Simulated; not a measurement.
A relaxation computed with an electronic-structure code, from input to last step.

```yaml
crystal:
  lattice:
    - [4.389723624, 0.0, 0.0]
    - [-2.194861812, 3.801612174, 0.0]
    - [0.0, 0.0, 32.0]
  atoms:
    - { symbol: Yb, position: [0.0, 0.0, 0.5026312984] }
    - { symbol: Cl, position: [0.3333333333, 0.6666666667, 0.5466897422] }
    - { symbol: Br, position: [0.6666666667, 0.3333333333, 0.4506789595] }
  periodic: [true, true, false]
basis:
  ecutwfc: 420
kpoints:
  mp_grid: { grid: [9, 9, 1] }
  band_path:
    path:
      - [0, 0, 0]
      - [0.5, 0, 0]
      - [0.3333333333333, 0.3333333333333, 0]
      - [0, 0, 0]
    npoints: 8
hamiltonian:
  xc: pbe
  dispersion: d3bj
scf:
  occupations: { method: gaussian, width: 0.02 }
output:
  forces: true
  stress: true
  eigenvalues: true
  write_density: true
  write_potential: true
  elf: true
  volumetric_format: npy
relax:
  adjacent_minimum: "off"
  f_tol: 0.01
  max_steps: 40
```

```bash
dft run input.yaml --threads 8 --pin off --max-ram 14336MiB --backend cpu --events-out ev --progress --plain --runs-dir out
```

Method: DFT PBE+D3(BJ), scalar-relativistic, plane waves, PAW.

Of 4 frames 4 are shown, positions in Å and forces in eV/Å; the SCF threshold varies from step to step.

```xyz
3
Lattice="4.3897 0.0000 0.0000 -2.1949 3.8016 0.0000 0.0000 0.0000 32.0000" Properties=species:S:1:pos:R:3:forces:R:3 pbc="T T F" step=1 free_energy_over_end_meV_per_atom=22.73
Yb    0.0000    0.0000   16.0842    0.0000    0.0000   -0.0200
Cl    0.0000    2.5344   17.4941    0.0000    0.0000   -0.4740
Br    2.1949    1.2672   14.4217    0.0000    0.0000    0.4940
3
Lattice="4.3897 0.0000 0.0000 -2.1949 3.8016 0.0000 0.0000 0.0000 32.0000" Properties=species:S:1:pos:R:3:forces:R:3 pbc="T T F" step=2 free_energy_over_end_meV_per_atom=3.30
Yb    0.0000    0.0000   16.0922    0.0000    0.0000   -0.0310
Cl    0.0000    2.5344   17.3009    0.0000    0.0000    0.2090
Br    2.1949    1.2672   14.6069    0.0000    0.0000   -0.1760
3
Lattice="4.3897 0.0000 0.0000 -2.1949 3.8016 0.0000 0.0000 0.0000 32.0000" Properties=species:S:1:pos:R:3:forces:R:3 pbc="T T F" step=3 free_energy_over_end_meV_per_atom=0.00
Yb    0.0000    0.0000   16.0869    0.0000    0.0000   -0.0090
Cl    0.0000    2.5344   17.3549    0.0000    0.0000    0.0030
Br    2.1949    1.2672   14.5581    0.0000    0.0000    0.0060
3
Lattice="4.3897 0.0000 0.0000 -2.1949 3.8016 0.0000 0.0000 0.0000 32.0000" Properties=species:S:1:pos:R:3:forces:R:3 pbc="T T F" step=4 free_energy_over_end_meV_per_atom=0.00
Yb    0.0000    0.0000   16.0869    0.0000    0.0000   -0.0090
Cl    0.0000    2.5344   17.3549    0.0000    0.0000    0.0030
Br    2.1949    1.2672   14.5581    0.0000    0.0000    0.0060
```

Time: 12 s on 8 threads of Intel(R) Xeon(R) Platinum 8488C (Sapphire Rapids) (shared host).

Spin-orbit coupling is left out, which matters for the bands of heavy elements. Without a Hubbard U the f levels lie too near the Fermi level, so gaps, band edges and the localisation of f electrons are unreliable. The sheet is a generated trial structure of the 1T type, which may not exist.
